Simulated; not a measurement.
**Notes on CuSnO**

```yaml
crystal:
  lattice:
    - [1.98850, 3.43712, -0.00080]
    - [-2.06664, 3.48223, 0.05387]
    - [-0.09133, 0.05119, 6.69590]
  atoms:
    - { symbol: Cu, position: [0.30948, 0.34058, 0.71047] }
    - { symbol: Cu, position: [0.67238, 0.69782, 0.17489] }
    - { symbol: O, position: [0.12381, 0.94892, 0.97627] }
    - { symbol: O, position: [0.00034, 0.00873, 0.50477] }
    - { symbol: Sn, position: [0.33650, 0.35679, 0.29066] }
    - { symbol: Sn, position: [0.69292, 0.68558, 0.81818] }
```

The numbers come from plane-wave PAW DFT: PBE, with U_eff = 2.97 eV on Cu d (all-electron-ortho-atomic projectors), collinear spin, 420 eV, 5×5×3 (shifted by 0, 0.5, 0 steps) k points, gaussian occupations (width 0.0669 eV). Nothing was relaxed.

The state carries no moments; the state need not be the lowest.

- Contacts: O–Sn at 2.25 Å: least valence density 0.46 e/Å³ and ELF 0.21 there. Cu–Sn at 2.28 Å: least valence density 0.58 e/Å³ and ELF 0.31 there. Cu–O at 2.30 Å: least valence density 0.32 e/Å³ and ELF 0.14 there. Both are smooth PAW fields, read partly inside the augmentation spheres.
- Stress: The pressure is 8.5 GPa (compression positive), so with the atoms held at these fractions the cell would first expand; the forces are large, so a full relaxation may end otherwise. The principal stresses 2.1, 9.7, 13.6 GPa differ, so its shape would change too.
- Electronic structure: It is a metal, with about 3 states/eV a cell as the mean within 0.25 eV of the Fermi level, mostly O p (42 %), Sn p (27 %) and Cu s (13 %).
- Forces: The largest is on Cu1: 2.60 eV/Å, components (1.12, 1.24, -2.00). It makes 144° with the line to a nearest neighbour, Sn6 at 2.28 Å, pointing away from it.

Origin: a cell with some sites substituted, so it need not be a known compound. Caveats: the input typed no starting moments; the k mesh is coarse if the cell is a metal; atoms or cell far from equilibrium.

Time and hardware: the run behind this (6 atoms in its input) took 52 s of wall time on one thread (processor not recorded). The program was a development build.
